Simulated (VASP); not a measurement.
A run of VASP 6.6.1:

Contents of POSCAR:

```
B9HN9
1.0
    7.5300000000      0.0000000000      0.0000000000
   -3.7650000000      6.5211710000      0.0000000000
    0.0000000000      0.0000000000     11.0000000000
B N H
9 9 1
Direct
    0.0015673176      0.0032647877      0.0871686810
    0.0015678295      0.3374189675      0.0871697664
    0.0018428523      0.6704814954      0.0845324814
    0.3349026066      0.0032654655      0.0871687839
    0.3351733349      0.3371433142      0.1050595881
    0.3348965121      0.6707457642      0.0871706038
    0.6685072163      0.0038104064      0.0885791241
    0.6690559783      0.3374190077      0.0871699469
    0.6690546421      0.6707460095      0.0871703926
    0.2229391115      0.1126743511      0.0886009868
    0.2229361211      0.4493775849      0.0886061396
    0.2239773587      0.7815449951      0.0846960303
    0.5573503540      0.1149709632      0.0886131268
    0.5596455949      0.4493776381      0.0886059095
    0.5573469147      0.7814893624      0.0886234881
    0.8908247095      0.1149707224      0.0886125636
    0.8907748966      0.4483456105      0.0846989463
    0.8907719427      0.7815446089      0.0846953467
    0.3351650066      0.3371254453      0.2376036940
```

The input INCAR.step1:

```
SYSTEM = B9HN9
ALGO = Normal
EDIFF = 1E-4
ENCUT = 520
GGA = PE
ISMEAR = 0
ISPIN = 2
LASPH = .True.
LCHARG = .False.
LREAL = Auto
LWAVE = .True.
MAGMOM = 0 0 0 0 0 0 0 0 0 0 0 0 0 0 0 0 0 0 1
NBANDS = 56
NELM = 150
PREC = Accurate
SIGMA = 0.05
```

Contents of INCAR.step2:

```
SYSTEM = B9HN9
ALGO = Normal
EDIFF = 1E-6
ENCUT = 520
ISIF = 2
ISMEAR = 0
ISPIN = 2
ISTART = 1
LASPH = .True.
LCHARG = .False.
LMIXTAU = .True.
LORBIT = 11
LREAL = Auto
LWAVE = .False.
MAGMOM = 0 0 0 0 0 0 0 0 0 0 0 0 0 0 0 0 0 0 1
METAGGA = R2SCAN
NBANDS = 56
NELM = 150
PREC = Accurate
SIGMA = 0.05
```

KPOINTS

```
k-points
0
Gamma
  2 2 1
  0 0 0
```

Potentials or basis: VASP PAW PBE potentials, release 64 (B, N, H).

The run is started by

```bash
$ cat potpaw_PBE.64/B/POTCAR potpaw_PBE.64/N/POTCAR potpaw_PBE.64/H/POTCAR > POTCAR
$ cp INCAR.step1 INCAR
$ mpirun -np 1 vasp_std > vasp.out
$ cp INCAR.step2 INCAR
$ mpirun -np 1 vasp_std > vasp.out
```

Hardware: 1 thread of Intel(R) Xeon(R) Platinum 8488C (Sapphire Rapids) (shared host).

Task: How long does it take, and how much memory?

Result: It took 15 min on 1 thread of Intel(R) Xeon(R) Platinum 8488C (Sapphire Rapids), with other jobs on the host, peak memory 0.93 GiB. Counts: scf iterations 17, k points 3.
